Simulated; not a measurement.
# armchair GaN nanoribbon (N = 9, H edges): bands under strain

What gap, if any, does the armchair GaN nanoribbon (N = 9, H edges) have, and how does it change under strain?

Main program and level: unnamed code; DFT PBE, plane waves, PAW; relaxation of a wire's period, in the first sound run; inputs show where later runs differ.

### Step 1. Set-up

The cell holds 22 atoms: 9 Ga, 9 N and 4 H. Its edges and angles: a = 22.467 Å, b = 7.000 Å, c = 5.550 Å, α = 90.0°, β = 90.0°, γ = 90.0°. Vacuum lies along a and b. The structure's axis is c.

As a file:

```cif
data_structure
_symmetry_space_group_name_H-M 'P 1'
_symmetry_Int_Tables_number 1
_cell_length_a 22.4670
_cell_length_b 7.0000
_cell_length_c 5.5500
_cell_angle_alpha 90.000
_cell_angle_beta 90.000
_cell_angle_gamma 90.000
_cell_volume 872.84
loop_
_atom_site_label
_atom_site_type_symbol
_atom_site_fract_x
_atom_site_fract_y
_atom_site_fract_z
_atom_site_occupancy
Ga1 Ga 0.21476 0.50000 0.00000 1
Ga2 Ga 0.35738 0.50000 0.00000 1
Ga3 Ga 0.50000 0.50000 0.00000 1
Ga4 Ga 0.64263 0.50000 0.00000 1
Ga5 Ga 0.78525 0.50000 0.00000 1
N6 N 0.21476 0.50000 0.33333 1
N7 N 0.35738 0.50000 0.33333 1
N8 N 0.50000 0.50000 0.33333 1
N9 N 0.64263 0.50000 0.33333 1
N10 N 0.78525 0.50000 0.33333 1
H11 H 0.17544 0.50000 0.42523 1
H12 H 0.82457 0.50000 0.42523 1
Ga13 Ga 0.28607 0.50000 0.50000 1
Ga14 Ga 0.42869 0.50000 0.50000 1
Ga15 Ga 0.57132 0.50000 0.50000 1
Ga16 Ga 0.71394 0.50000 0.50000 1
N17 N 0.28607 0.50000 0.83333 1
N18 N 0.42869 0.50000 0.83333 1
N19 N 0.57132 0.50000 0.83333 1
N20 N 0.71394 0.50000 0.83333 1
H21 H 0.15578 0.50000 0.86216 1
H22 H 0.84423 0.50000 0.86216 1
```

### Step 2. Relaxation of atoms and period

Band widths follow the bond lengths, so the wire is relaxed first. The atoms and the third cell vector are free; the box across stays fixed as vacuum. A Fermi-Dirac smearing is set since the result may be a metal. The pressure printed is a third of the stress's trace over the whole box, vacuum included; only the stress along the axis is relaxed.

The input, input.yaml:

```yaml
crystal:
  lattice:
    - [22.467, 0.0, 0.0]
    - [0.0, 7.0, 0.0]
    - [0.0, 0.0, 5.55]
  atoms:
    - { symbol: Ga, position: [0.214760265, 0.5, 0.0] }
    - { symbol: Ga, position: [0.35738251, 0.5, 0.0] }
    - { symbol: Ga, position: [0.500004756, 0.5, 0.0] }
    - { symbol: Ga, position: [0.642627002, 0.5, 0.0] }
    - { symbol: Ga, position: [0.785249248, 0.5, 0.0] }
    - { symbol: "N", position: [0.214760265, 0.5, 0.333333333] }
    - { symbol: "N", position: [0.35738251, 0.5, 0.333333333] }
    - { symbol: "N", position: [0.500004756, 0.5, 0.333333333] }
    - { symbol: "N", position: [0.642627002, 0.5, 0.333333333] }
    - { symbol: "N", position: [0.785249248, 0.5, 0.333333333] }
    - { symbol: H, position: [0.175442781, 0.5, 0.425225225] }
    - { symbol: H, position: [0.824566731, 0.5, 0.425225225] }
    - { symbol: Ga, position: [0.286071388, 0.5, 0.5] }
    - { symbol: Ga, position: [0.428693633, 0.5, 0.5] }
    - { symbol: Ga, position: [0.571315879, 0.5, 0.5] }
    - { symbol: Ga, position: [0.713938125, 0.5, 0.5] }
    - { symbol: "N", position: [0.286071388, 0.5, 0.833333333] }
    - { symbol: "N", position: [0.428693633, 0.5, 0.833333333] }
    - { symbol: "N", position: [0.571315879, 0.5, 0.833333333] }
    - { symbol: "N", position: [0.713938125, 0.5, 0.833333333] }
    - { symbol: H, position: [0.155784039, 0.5, 0.862162162] }
    - { symbol: H, position: [0.844225473, 0.5, 0.862162162] }
kpoints:
  mp_grid: { grid: [1, 1, 15] }
scf:
  occupations: { method: fermi_dirac, width: 0.05 }
hamiltonian:
  xc: pbe
relax:
  cell: { fix: [a, b, alpha, beta, gamma] }
  max_steps: 45
  f_tol: 0.03
```

On the command line:

```sh
> dft run input.yaml --threads 4 --pin off --max-ram 16384MiB --backend cpu --events-out ev --progress --plain --runs-dir out
```

Numbers of over 12 decimals in the logs are rounded to 6 here.

The program printed:

```text
Engine: dft, aarch64-unknown-linux-gnu
Pseudopotentials: kind: paw
Pseudopotential: Ga, paw, valence charge 13, recommended cutoff 420 eV (normal), Ga.paw
Pseudopotential: N, paw, valence charge 5, recommended cutoff 420 eV (normal), N.paw
Pseudopotential: H, paw, valence charge 1, recommended cutoff 420 eV (normal), H.paw
Functional definition: PBE
  parameter kappa = 0.804
  parameter beta = 0.066725
  exchange = pbe_x(kappa = kappa, mu = beta*pi^2/3)
  correlation = pbe_c(beta = beta)
Crystal: 22 atoms, lattice volume = 872.843 Å³
Basis set: ecut = 420 eV, 17023 PW (Γ), exchange–correlation on 320×96×80 points (8 copies of the dense FFT grid, shifted against one another)
Bands: 105, of which v1, the nominal top of the filled ones, is band 83 counted from 1 (82 counted from 0)
Symmetry: 4 space group operations
Space group: Pmm2 (ITA 25), of the structure as read, at distance tolerance 9.6e-5 Å
k-points: 8 of 15 (time reversal used)
Non-local potential: Ga, projectors of the file, l = 0: 2, l = 1: 2, l = 2: 3, l = 3: 1
Non-local potential: N, projectors of the file, l = 0: 2, l = 1: 2, l = 2: 1
Non-local potential: H, projectors of the file, l = 0: 2, l = 1: 1
PAW form: soft (Blöchl's): semilocal exchange-correlation on the pseudo side does not see the compensation charge
PAW one-centre angular grid: Ga, 590 points (default); XC on 64 Gauss nodes
PAW one-centre angular grid: N, 110 points (default); XC on 64 Gauss nodes
PAW one-centre angular grid: H, 110 points (default); XC on 64 Gauss nodes
Initial density: superposition of atomic densities (neutral atoms: chi_scale 0, normalization atom), corrected by the library's trained network
Initial wavefunctions: pseudopotential atomic-orbital guess
Functional: x = pbe(κ = 0.804, μ = 0.219515), c = pbe(β = 0.066725)
SCF iter   1: F=—  HF=-37567.992078 eV  |F-HF|=—  |Δ(HF+E_count)|=         —  Δρ=2.24e-3  dr2=3.25e-2  ethr=1.77e-3  ⟨swp⟩=6.0  Hψ=3587  notcnv=0  defer=8
preconditioner: auto → Resta (q_TF=auto, 2.069 Å⁻¹)  ε∞=2.2  [insulator: Δε(μ)=2.373 eV  Ē_g=14.850 eV  σ=0.050 eV  W_gap=1.00  n_scr=124 (ndim 8)  ℏωp=16.2 eV  f_vac=0.614  D(μ)=0.00/eV (n_scr^D=0)  ε∞_Penn≈2.2  vacuum switching on, ρ_ref=1.6e-2 e/Å³]
SCF iter   2: F=—  HF=-37568.007564 eV  |F-HF|=—  |Δ(HF+E_count)|=   1.55e-2  Δρ=9.56e-4  dr2=6.43e-3  ethr=1.95e-5  ⟨swp⟩=2.0  Hψ=1369  notcnv=0  defer=115
SCF iter   3: F=—  HF=-37568.013709 eV  |F-HF|=—  |Δ(HF+E_count)|=   6.15e-3  Δρ=5.13e-4  dr2=1.76e-3  ethr=3.87e-6  ⟨swp⟩=2.0  Hψ=1028  notcnv=0  defer=115
SCF iter   4: F=—  HF=-37568.014543 eV  |F-HF|=—  |Δ(HF+E_count)|=   8.34e-4  Δρ=1.28e-4  dr2=1.69e-4  ethr=1.06e-6  ⟨swp⟩=2.4  Hψ=1442  notcnv=0  defer=115
SCF iter   5: F=—  HF=-37568.014534 eV  |F-HF|=—  |Δ(HF+E_count)|=   8.92e-6  Δρ=6.08e-5  dr2=3.38e-5  ethr=1.02e-7  ⟨swp⟩=2.1  Hψ=1348  notcnv=0  defer=115
SCF iter   6: F=—  HF=-37568.014341 eV  |F-HF|=—  |Δ(HF+E_count)|=   1.92e-4  Δρ=1.94e-5  dr2=3.13e-6  ethr=2.04e-8  ⟨swp⟩=2.0  Hψ=1299  notcnv=0  defer=115
SCF iter   7: F=—  HF=-37568.014347 eV  |F-HF|=—  |Δ(HF+E_count)|=   5.27e-6  Δρ=6.33e-6  dr2=2.77e-7  ethr=1.89e-9  ⟨swp⟩=2.0  Hψ=1389  notcnv=0  defer=115
SCF iter   8: F=-37568.014347 eV  HF=-37568.014347 eV  |F-HF|=3.86e-8  |Δ(HF+E_count)|=   2.97e-7  Δρ=1.91e-6  dr2=2.69e-8  ethr=6.02e-11  ⟨swp⟩=5.0  Hψ=2893  notcnv=0
SCF 1 converged in 8 iterations: F = -37568.014347 eV  dr2 = 2.69e-8
  greatest PAW one-centre occupation: 0.996 electrons in one spin orbital (limit 2), on the Ga atom at site 4 (counted from 0), in its partial waves of l = 2
relax step   1: F+E_penalty+E_count = -37568.01434709 eV  Δ(F+E_penalty+E_count) = +0.000e0 eV  max|allowed force component| = 5.324e-1 eV/Å  Δτ_max = 0.0000 Å  P = +0.239 GPa  Ω = 872.843 Å³  fix = [a, b, alpha, beta, gamma]  reactions: a +0.235, b +0.232 GPa  (8 SCF iters, dr2 threshold 1.00e-7 eV, accepted)
Crystal: 22 atoms, lattice volume = 874.379 Å³
Basis set: ecut = 420 eV, 17043 PW (Γ), exchange–correlation on 320×96×80 points (8 copies of the dense FFT grid, shifted against one another)
Initial density: handed on by an earlier stage of this run
Initial wavefunctions: those handed on with the density
iter 1 solved again at ethr=5.23e-5 eV; its pass at ethr=3.10e-3 eV (dr2=8.68e-2 eV) is discarded
SCF iter   1: F=—  HF=-37568.124336 eV  |F-HF|=—  |Δ(HF+E_count)|=         —  Δρ=3.68e-3  dr2=8.71e-2  ethr=5.23e-5  ⟨swp⟩=3.2  Hψ=3401  notcnv=0
preconditioner: auto → Resta (q_TF=auto, 2.068 Å⁻¹)  ε∞=2.2  [insulator: Δε(μ)=2.434 eV  Ē_g=14.824 eV  σ=0.050 eV  W_gap=1.00  n_scr=124 (ndim 8)  ℏωp=16.2 eV  f_vac=0.615  D(μ)=0.00/eV (n_scr^D=0)  ε∞_Penn≈2.2  vacuum switching on, ρ_ref=1.6e-2 e/Å³]
SCF iter   2: F=—  HF=-37568.102440 eV  |F-HF|=—  |Δ(HF+E_count)|=   2.19e-2  Δρ=1.77e-3  dr2=1.44e-2  ethr=5.23e-5  ⟨swp⟩=2.5  Hψ=1250  notcnv=0
SCF iter   3: F=—  HF=-37568.100920 eV  |F-HF|=—  |Δ(HF+E_count)|=   1.52e-3  Δρ=7.88e-4  dr2=5.50e-3  ethr=8.69e-6  ⟨swp⟩=2.0  Hψ=1499  notcnv=0
SCF iter   4: F=—  HF=-37568.099901 eV  |F-HF|=—  |Δ(HF+E_count)|=   1.02e-3  Δρ=2.11e-4  dr2=2.57e-4  ethr=3.32e-6  ⟨swp⟩=2.0  Hψ=1501  notcnv=0
SCF iter   5: F=—  HF=-37568.099665 eV  |F-HF|=—  |Δ(HF+E_count)|=   2.35e-4  Δρ=6.70e-5  dr2=3.30e-5  ethr=1.55e-7  ⟨swp⟩=2.0  Hψ=1234  notcnv=0
SCF iter   6: F=—  HF=-37568.099668 eV  |F-HF|=—  |Δ(HF+E_count)|=   2.44e-6  Δρ=2.45e-5  dr2=4.83e-6  ethr=1.99e-8  ⟨swp⟩=2.0  Hψ=1496  notcnv=0
SCF iter   7: F=-37568.099669 eV  HF=-37568.099669 eV  |F-HF|=1.81e-7  |Δ(HF+E_count)|=   6.72e-7  Δρ=8.15e-6  dr2=4.51e-7  ethr=1.33e-9  ⟨swp⟩=5.0  Hψ=2565  notcnv=0
SCF 2 converged in 7 iterations: F = -37568.099669 eV  dr2 = 4.51e-7
relax step   2: F+E_penalty+E_count = -37568.09966871 eV  Δ(F+E_penalty+E_count) = -8.532e-2 eV  max|allowed force component| = 2.401e-1 eV/Å  Δτ_max = 0.0578 Å  P = +0.120 GPa  Ω = 874.379 Å³  energy of the carried Pulay correction = -1.169e-3 eV  fix = [a, b, alpha, beta, gamma]  reactions: a +0.085, b +0.230 GPa  (7 SCF iters, dr2 threshold 2.20e-6 eV, accepted)
Crystal: 22 atoms, lattice volume = 875.646 Å³
Basis set: ecut = 420 eV, 17075 PW (Γ), exchange–correlation on 320×96×80 points (8 copies of the dense FFT grid, shifted against one another)
iter 1 solved again at ethr=9.76e-6 eV; its pass at ethr=3.10e-3 eV (dr2=1.62e-2 eV) is discarded
SCF iter   1: F=—  HF=-37568.112471 eV  |F-HF|=—  |Δ(HF+E_count)|=         —  Δρ=1.43e-3  dr2=1.39e-2  ethr=9.76e-6  ⟨swp⟩=2.4  Hψ=3236  notcnv=0
preconditioner: auto → Resta (q_TF=auto, 2.068 Å⁻¹)  ε∞=2.2  [insulator: Δε(μ)=2.435 eV  Ē_g=14.813 eV  σ=0.050 eV  W_gap=1.00  n_scr=124 (ndim 8)  ℏωp=16.2 eV  f_vac=0.615  D(μ)=0.00/eV (n_scr^D=0)  ε∞_Penn≈2.2  vacuum switching on, ρ_ref=1.6e-2 e/Å³]
SCF iter   2: F=—  HF=-37568.108988 eV  |F-HF|=—  |Δ(HF+E_count)|=   3.48e-3  Δρ=6.44e-4  dr2=2.09e-3  ethr=8.38e-6  ⟨swp⟩=2.0  Hψ=1072  notcnv=0
SCF iter   3: F=—  HF=-37568.108572 eV  |F-HF|=—  |Δ(HF+E_count)|=   4.17e-4  Δρ=3.29e-4  dr2=9.43e-4  ethr=1.26e-6  ⟨swp⟩=2.1  Hψ=1502  notcnv=0
SCF iter   4: F=—  HF=-37568.108412 eV  |F-HF|=—  |Δ(HF+E_count)|=   1.60e-4  Δρ=8.29e-5  dr2=3.57e-5  ethr=5.68e-7  ⟨swp⟩=2.0  Hψ=1501  notcnv=0
SCF iter   5: F=—  HF=-37568.108419 eV  |F-HF|=—  |Δ(HF+E_count)|=   7.17e-6  Δρ=2.83e-5  dr2=6.75e-6  ethr=2.15e-8  ⟨swp⟩=2.0  Hψ=1178  notcnv=0
SCF iter   6: F=-37568.108419 eV  HF=-37568.108419 eV  |F-HF|=4.67e-7  |Δ(HF+E_count)|=   2.19e-7  Δρ=1.10e-5  dr2=1.12e-6  ethr=1.33e-9  ⟨swp⟩=5.0  Hψ=2995  notcnv=0
SCF 3 converged in 6 iterations: F = -37568.108419 eV  dr2 = 1.12e-6
  greatest PAW one-centre occupation: 0.996 electrons in one spin orbital (limit 2), on the Ga atom at site 0 (counted from 0), in its partial waves of l = 2
relax step   3: F+E_penalty+E_count = -37568.10841873 eV  Δ(F+E_penalty+E_count) = -8.750e-3 eV  max|allowed force component| = 5.043e-2 eV/Å  Δτ_max = 0.0225 Å  P = +0.077 GPa  Ω = 875.646 Å³  energy of the carried Pulay correction = -2.132e-3 eV  fix = [a, b, alpha, beta, gamma]  reactions: a +0.023, b +0.229 GPa  (6 SCF iters, dr2 threshold 2.20e-6 eV, accepted)
[...]
relax step   4: F+E_penalty+E_count = -37568.10857461 eV  Δ(F+E_penalty+E_count) = -1.559e-4 eV  max|allowed force component| = 2.080e-2 eV/Å  Δτ_max = 0.0044 Å  P = +0.075 GPa  Ω = 875.789 Å³  energy of the carried Pulay correction = -2.240e-3 eV  fix = [a, b, alpha, beta, gamma]  reactions: a +0.000, b +0.229 GPa  (6 SCF iters, dr2 threshold 1.59e-7 eV, accepted)
Initial wavefunctions: pseudopotential atomic-orbital guess (no wavefunctions were taken with the density)
iter 1 solved again at ethr=6.98e-8 eV; its pass at ethr=3.10e-3 eV (dr2=1.16e-4 eV) is discarded
SCF iter   1: F=—  HF=-37568.106159 eV  |F-HF|=—  |Δ(HF+E_count)|=         —  Δρ=7.20e-5  dr2=1.19e-6  ethr=6.98e-8  ⟨swp⟩=4.2  Hψ=6361  notcnv=0
preconditioner: auto → Resta (q_TF=auto, 2.068 Å⁻¹)  ε∞=2.2  [insulator: Δε(μ)=2.442 eV  Ē_g=14.812 eV  σ=0.050 eV  W_gap=1.00  n_scr=124 (ndim 8)  ℏωp=16.2 eV  f_vac=0.614  D(μ)=0.00/eV (n_scr^D=0)  ε∞_Penn≈2.2  vacuum switching on, ρ_ref=1.6e-2 e/Å³]
SCF iter   2: F=—  HF=-37568.109232 eV  |F-HF|=—  |Δ(HF+E_count)|=   3.07e-3  Δρ=3.61e-5  dr2=3.13e-7  ethr=7.14e-10  ⟨swp⟩=3.0  Hψ=1721  notcnv=0
SCF iter   3: F=—  HF=-37568.110824 eV  |F-HF|=—  |Δ(HF+E_count)|=   1.59e-3  Δρ=6.95e-6  dr2=1.18e-7  ethr=1.89e-10  ⟨swp⟩=3.0  Hψ=1720  notcnv=0
SCF iter   4: F=—  HF=-37568.110889 eV  |F-HF|=—  |Δ(HF+E_count)|=   6.49e-5  Δρ=1.13e-6  dr2=7.92e-9  ethr=7.10e-11  ⟨swp⟩=3.0  Hψ=1545  notcnv=0
SCF iter   5: F=—  HF=-37568.110892 eV  |F-HF|=—  |Δ(HF+E_count)|=   2.92e-6  Δρ=5.86e-7  dr2=3.46e-9  ethr=4.77e-12  ⟨swp⟩=3.0  Hψ=1596  notcnv=0
SCF iter   6: F=—  HF=-37568.110892 eV  |F-HF|=—  |Δ(HF+E_count)|=   3.10e-7  Δρ=1.95e-7  dr2=3.39e-10  ethr=2.09e-12  ⟨swp⟩=2.0  Hψ=1500  notcnv=0
SCF iter   7: F=-37568.110892 eV  HF=-37568.110892 eV  |F-HF|=1.60e-10  |Δ(HF+E_count)|=   1.65e-8  Δρ=5.09e-8  dr2=1.82e-11  ethr=1.00e-12  ⟨swp⟩=4.6  Hψ=2461  notcnv=0
SCF 5 converged in 7 iterations: F = -37568.110892 eV  dr2 = 1.82e-11
relax step   5: F+E_penalty+E_count = -37568.11089233 eV  Δ(F+E_penalty+E_count) = -2.318e-3 eV  max|allowed force component| = 2.105e-2 eV/Å  Δτ_max = 0.0000 Å  P = +0.078 GPa  Ω = 875.789 Å³  fix = [a, b, alpha, beta, gamma]  reactions: a -0.004, b +0.242 GPa  stress off target by 3.79e-3 GPa on what of the cell is left free  SCF on the basis re-selected at this cell (its energy is not comparable with the rows above)  (7 SCF iters)
basis re-selected at this cell: Δ(F+E_penalty+E_count) = -2.318e-3 eV, ΔP = +0.003 GPa vs the last step (what re-selecting the basis moved, of the pressure what is left beyond the Pulay correction that the steps carried, after the strain that the cell walked since its last selection, with what the two solves' SCF thresholds leave and, on support functions, any second-order correction that the steps lacked; it is no m [...]
SCF converged after 7 iterations
Free energy (F): -37568.110892 eV
Harris-Foulkes:  -37568.110892 eV  (|F-HF|=1.60e-10)
Internal energy: -37568.110892 eV  (E = F + TS)
E sigma→0 (E₀):  -37568.110892 eV
Fermi energy:    -0.562759 eV
--- Per-component energies (eV) ---
  E_band       = -1887.761650
  E_kinetic    = 2256.712913
  E_local      = -65272.035771  (includes V_loc(G=0)·N_el)
  E_nonlocal   = 4258.838602
  E_hartree    = 31004.624068
  E_xc         = -1184.777503
  E_vxc        = -1237.310639  (∫ρ·V_xc dr)
  E_paw        = -19064.568286  (= ΣΔE_a)
  E_vpaw       = -3903.209291  (= ΣTr[D̂ρ^β])
  E_aug_tail   = -0.005383  (compensation charges beyond the density's cutoff)
  E_ewald      = 10433.100467
  E_smearing   = -0.000000  (= −TS)
  E_closure    = -0.000000  (closes the sum)
  Σ components = -37568.110892   (vs F -37568.110892, Δ=0.00e0)
--- Forces (eV/Å), atoms counted from 1 ---
  atom   1  Ga    -0.01039640     0.00000000    -0.00206344
  atom   2  Ga     0.00044341     0.00000000     0.00041813
  atom   3  Ga    -0.00000000     0.00000000    -0.00061893
  atom   4  Ga    -0.00044341     0.00000000     0.00041813
  atom   5  Ga     0.01039640     0.00000000    -0.00206344
  atom   6  N      0.00378936     0.00000000     0.02105324
  atom   7  N      0.00258414     0.00000000     0.00085457
  atom   8  N      0.00000000     0.00000000     0.00001047
  atom   9  N     -0.00258414     0.00000000     0.00085457
  atom  10  N     -0.00378936     0.00000000     0.02105324
  atom  11  H      0.00450191     0.00000000    -0.01485646
  atom  12  H     -0.00450191     0.00000000    -0.01485646
  atom  13  Ga    -0.00415716     0.00000000    -0.00303616
  atom  14  Ga     0.00000407     0.00000000    -0.00144614
  atom  15  Ga    -0.00000407     0.00000000    -0.00144614
  atom  16  Ga     0.00415716     0.00000000    -0.00303616
  atom  17  N      0.00134461     0.00000000    -0.00217445
  atom  18  N     -0.00010486     0.00000000     0.00008053
  atom  19  N      0.00010486     0.00000000     0.00008053
  atom  20  N     -0.00134461     0.00000000    -0.00217445
  atom  21  H      0.00325556     0.00000000     0.00147355
  atom  22  H     -0.00325556     0.00000000     0.00147355
  max |Σ_I F_I| component: 1.71e-6 eV/Å
--- Stress (GPa, compression-positive) ---
       -0.003981      -0.000000      -0.000000
       -0.000000       0.242276      -0.000000
       -0.000000      -0.000000      -0.003792
  P = ⅓ Tr σ = 0.0782 GPa (0.782 kbar)
--- Relaxed structure (4 steps of the walk, 4 accepted, 1 SCFs on fresh bases) ---
  F+E_penalty+E_count = -37568.11089233 eV   max|allowed force component| = 2.105e-2 eV/Å   (the final SCF, on the basis selected at the relaxed cell)
  cell:  # Å, volume = 875.7888 Å³
    - [22.467, 0.0, 0.0]
    - [0.0, 7.0, 0.0]
    - [0.0, 0.0, 5.568731]
  atoms:
    - { symbol: Ga, position: [0.213008, 0.5, -0.00390605] }
    - { symbol: Ga, position: [0.356946, 0.5, 0.00339676] }
    - { symbol: Ga, position: [0.5, 0.5, 0.00311799] }
    - { symbol: Ga, position: [0.643054, 0.5, 0.00339676] }
    - { symbol: Ga, position: [0.786992, 0.5, -0.00390605] }
    - { symbol: N, position: [0.217253, 0.5, 0.324710] }
    - { symbol: N, position: [0.357297, 0.5, 0.336326] }
    - { symbol: N, position: [0.5, 0.5, 0.336260] }
    - { symbol: N, position: [0.642703, 0.5, 0.336326] }
    - { symbol: N, position: [0.782747, 0.5, 0.324710] }
    - { symbol: H, position: [0.178223, 0.5, 0.417806] }
    - { symbol: H, position: [0.821777, 0.5, 0.417806] }
    - { symbol: Ga, position: [0.286156, 0.5, 0.504118] }
    - { symbol: Ga, position: [0.428643, 0.5, 0.503246] }
    - { symbol: Ga, position: [0.571357, 0.5, 0.503246] }
    - { symbol: Ga, position: [0.713844, 0.5, 0.504118] }
    - { symbol: N, position: [0.285294, 0.5, 0.836738] }
    - { symbol: N, position: [0.428456, 0.5, 0.836483] }
    - { symbol: N, position: [0.571544, 0.5, 0.836483] }
    - { symbol: N, position: [0.714706, 0.5, 0.836738] }
    - { symbol: H, position: [0.152675, 0.5, 0.858781] }
    - { symbol: H, position: [0.847325, 0.5, 0.858781] }
```

Wall time 86 s (4 threads of Arm Neoverse V2, shared host); peak memory 2.1 GiB.

Step by step:

```
step  energy less that of the first step (eV)  largest force component (eV/Å)  pressure (GPa)  volume (Å³)
   1                                   0.0000                          0.5324            0.24       872.84
   2                                  -0.0853                          0.2401            0.12       874.38
   3                                  -0.0941                          0.0504            0.08       875.65
   4                                  -0.0942                          0.0208            0.07       875.79
  5*                                  -0.0965                          0.0211            0.08       875.79
```

Relaxation steps marked * repeat the geometry before them on a plane-wave basis chosen anew for their cell, so energy and pressure can jump there.

Forces are held to the 4 operations that the run works with; a distortion that breaks them can't arise in this run.

```
cell as run  before  after  change
      c (Å)   5.550  5.569  +0.3 %
```

The atoms that moved most (Å, along periodic axes as changes of fractional coordinates times the final cell, across vacuum about the mean position):

```
atom      dx     dy      dz  length
 H11   0.063  0.000  -0.041   0.075
 H12  -0.063  0.000  -0.041   0.075
 N10  -0.056  0.000  -0.048   0.074
  N6   0.056  0.000  -0.048   0.074
 H22   0.070  0.000  -0.019   0.072
 H21  -0.070  0.000  -0.019   0.072
 Ga1  -0.039  0.000  -0.022   0.045
 Ga5   0.039  0.000  -0.022   0.045
```

Final coordinates:

```xyz
22
Lattice="22.4670 0.0000 0.0000 0.0000 7.0000 0.0000 0.0000 0.0000 5.5687" Properties=species:S:1:pos:R:3
Ga    4.7856    3.5000   -0.0218
Ga    8.0195    3.5000    0.0189
Ga   11.2335    3.5000    0.0174
Ga   14.4475    3.5000    0.0189
Ga   17.6814    3.5000   -0.0218
N     4.8810    3.5000    1.8082
N     8.0274    3.5000    1.8729
N    11.2335    3.5000    1.8725
N    14.4396    3.5000    1.8729
N    17.5860    3.5000    1.8082
H     4.0041    3.5000    2.3267
H    18.4629    3.5000    2.3267
Ga    6.4291    3.5000    2.8073
Ga    9.6303    3.5000    2.8024
Ga   12.8367    3.5000    2.8024
Ga   16.0379    3.5000    2.8073
N     6.4097    3.5000    4.6596
N     9.6261    3.5000    4.6581
N    12.8409    3.5000    4.6581
N    16.0573    3.5000    4.6596
H     3.4301    3.5000    4.7823
H    19.0369    3.5000    4.7823
```

This step gave:

```yaml
cell_length_along_the_wire: 5.569 Å
```

The cell's length comes to 5.569 Å with spin left out.

[end of part 1 of 3]

[Logs are printed without paths, hosts, clocks, repeated set-up lines and the standing remarks that a program may print on its own settings, such as how far it seeks lower states.]

[Hosts, paths, dates, database ids (printed as entryN), source tags and the programs' standing remarks are cut or masked in the printed files.]
